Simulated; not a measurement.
# BiPt in the rocksalt structure

Level of theory: DFT, r²SCAN, scalar-relativistic, no spin polarisation; plane waves to 500 eV with PAW datasets, Γ-centred 10×10×10 mesh, 0.05 eV Gaussian smearing. The datasets are the program's generated set soft_2.

```cif
data_structure
_symmetry_space_group_name_H-M 'P 1'
_symmetry_Int_Tables_number 1
_cell_length_a 4.0215
_cell_length_b 4.0215
_cell_length_c 4.0215
_cell_angle_alpha 60.000
_cell_angle_beta 60.000
_cell_angle_gamma 60.000
_cell_volume 45.99
loop_
_atom_site_label
_atom_site_type_symbol
_atom_site_fract_x
_atom_site_fract_y
_atom_site_fract_z
_atom_site_occupancy
Pt1 Pt 0.50000 0.50000 0.50000 1
Bi1 Bi 0.00000 0.00000 0.00000 1
```

The start was a prototype's sites filled with these elements. The Crystallography Open Database lists the compound in space group P63/mmc, so this is a trial structure.

The cell above was scaled in volume, its shape and atoms being fixed by the lattice's symmetry. Energies are counted from the cell above.

The cell is relaxed to zero pressure at this level.

| V (Å³/atom) | ΔE (meV/atom) | P (GPa) |
| --- | --- | --- |
| 22.07 | 13.2 | 4.9 |
| 22.53 | 3.0 | 2.2 |
| 22.99 | 0.0 | 0.0 |
| 23.45 | 2.9 | -2.0 |
| 23.91 | 11.1 | -3.8 |
| 24.60 | 32.6 | -6.2 |

Task: What do the points give for the equilibrium volume, the bulk modulus and its pressure derivative (third-order Birch–Murnaghan)?

Result: V0 = 23.00 Å³/atom, B0 = 106 GPa, B0′ isn't fixed: the energies give 4.8, and a fit of the pressures differs by over 0.35.

B0·V0 = 106.2 GPa × 23.00 Å³ = 15.24 eV/atom sets the scale: near the minimum ΔE ≈ ½ B0 V0 x², with x = V/V0 − 1, and a pressure of 1.1 GPa squeezes the volume by about 1 %. At the ends of the curve: x = −4.0 % predicts 12.2 meV/atom and the run gives 13.2; x = +7.0 % predicts 37.2 meV/atom and the run gives 32.6. The curve is steeper than the parabola on the compressed side and flatter on the expanded side: the bulk modulus rises with pressure.

Spin–orbit coupling, which matters for such heavy elements, is left out. The run is a metal.

Run times: 6 of the runs behind this (r2SCAN single point; inputs of 2 atoms) needed 2.5 to 13 s of wall time each (median 2.9 s), on 2 threads of Arm Neoverse V2. Launch command: `dft run input.yaml --threads 2 --pin off --max-ram 2662MiB --backend cpu --events-out ev --progress --plain --runs-dir out`. The hosts were shared, so the times are rough. The program was a development build.
